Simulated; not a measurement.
# Kick test of a cell of NdAlO3

It was reached by relaxing an invented guess, and it needn't be the stable form of this composition.

Level of theory: DFT PBE, scalar-relativistic, plane waves, PAW, and for the lanthanide a 4f-in-core norm-conserving potential. Cutoff 660 eV; k points 6×6×6 on the computed 10-atom cell (Γ-centred); Gaussian smearing, width 0.02 eV; no spin polarisation.

The cell below (10 atoms, space group R-3c (No. 167)) is relaxed within its symmetry.

```yaml
crystal:
  lattice:
    - [2.69090, 1.55359, 4.33533]
    - [-2.69090, 1.55359, 4.33533]
    - [0.00000, -3.10718, 4.33533]
  atoms:
    - { symbol: Nd, position: [0.25000, 0.25000, 0.25000] }
    - { symbol: Nd, position: [0.75000, 0.75000, 0.75000] }
    - { symbol: Al, position: [0.00000, 0.00000, 0.00000] }
    - { symbol: Al, position: [0.50000, 0.50000, 0.50000] }
    - { symbol: O, position: [0.75000, 0.19505, 0.30495] }
    - { symbol: O, position: [0.69505, 0.25000, 0.80495] }
    - { symbol: O, position: [0.80495, 0.69505, 0.25000] }
    - { symbol: O, position: [0.19505, 0.30495, 0.75000] }
    - { symbol: O, position: [0.30495, 0.75000, 0.19505] }
    - { symbol: O, position: [0.25000, 0.80495, 0.69505] }
```

For the test it was strained at random (σ = 1.5 % a component), the atoms were moved at random (σ = 0.10 Å), and all was relaxed again on a coarse 3×3×3 mesh (in the run’s order of axes) with 0.10 eV smearing, with no symmetry imposed.

**Question.** What happens?

**Answer.** It returns, within 1 meV/atom of the unmoved cell on that mesh and with the same symmetry when read at 0.1 Å. So it is stable against the distortions that fit this cell and that this random move excites. Modes that don't fit the cell aren't tested.

The lanthanide is trivalent by construction, without f bands, f moments or other valences.

Wall time of the runs with 10 atoms in the input, where recorded: PBE single point, 3.9 s; PBE cell relaxation (2 runs), 82 s to 1.8 min each. They ran on one thread of Arm Neoverse V1. Launch command: `dft run input.yaml --threads 1 --pin off --max-ram 2816MiB --backend cpu --events-out ev --progress --plain --runs-dir out`. Each time covers all that its run computed. The hosts were shared, and the program was a development build.
